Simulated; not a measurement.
**Notes on ZrSe₃**

```xyz
8
Lattice="5.5712 0.0607 0.0235 0.0423 3.8912 0.0389 -1.2295 0.0828 9.6689" Properties=species:S:1:pos:R:3 pbc="T T T"
Se    4.7903    3.0063    1.6896
Se   -0.3626    1.0425    8.0452
Se    2.3378    2.9686    1.6804
Se    2.0525    1.0573    8.0278
Zr    3.6497    1.0335    3.3411
Zr    0.8428    2.9668    6.3862
Se    3.6234    2.9830    5.4088
Se    0.7911    1.0035    4.3248
```

Single point with LDA, no spin polarisation. Cutoff 420 eV, PAW datasets, 3×5×2 (shifted by 0, 0, 0.5 steps) k mesh, fermi-dirac filling (width 0.1 eV).

Question: Is the cell too large or too small?

Answer: The pressure is -9.2 GPa (compression positive), so with the atoms held at these fractions the cell would first shrink; the forces are large, so a full relaxation may end otherwise. The principal stresses -11.2, -9.1, -7.4 GPa differ, so its shape would change too.

Question: What is the formation energy?

Answer: -0.99 eV an atom against the elements' usual phases (free molecules for gases, crystals otherwise, with no correction for O₂ or N₂), so it is bound against them; other compounds may still compete. Relaxing would lower it.

Question: What is the band gap?

Answer: The gap on the k mesh is 0.63 eV; the mesh may miss the band edges, so the true gap of this level can be smaller.

Question: Which orbitals make up the band edges?

Answer: Within 0.7 eV of the edges, the states project mainly on Se p (80 %) and Zr d (18 %) below the gap and on Se p (56 %) and Zr d (36 %) above it.

Question: Describe some of the short contacts.

Answer: Se–Se at 2.42 Å: least valence density 0.56 e/Å³ and ELF 0.60 there. Se–Zr at 2.78 Å: least valence density 0.33 e/Å³ and ELF 0.34 there. These are pseudo-fields; inside the PAW spheres they differ from the all-electron ones.

Question: Where is the largest force?

Answer: The largest is on Se3: 1.44 eV/Å, components (1.19, 0.00, 0.82). It makes 34° with the line to a nearest neighbour, Se1 at 2.45 Å, pointing towards it.

Origin: a known structure type with other elements, at an estimated volume, so it need not be a known compound. Caveats: an odd or shifted mesh can miss the band edges, so this level's true gap may be smaller.

The run behind this (8 atoms in its input) took 31 s (wall time) on one thread (processor not recorded). The program was a development build.
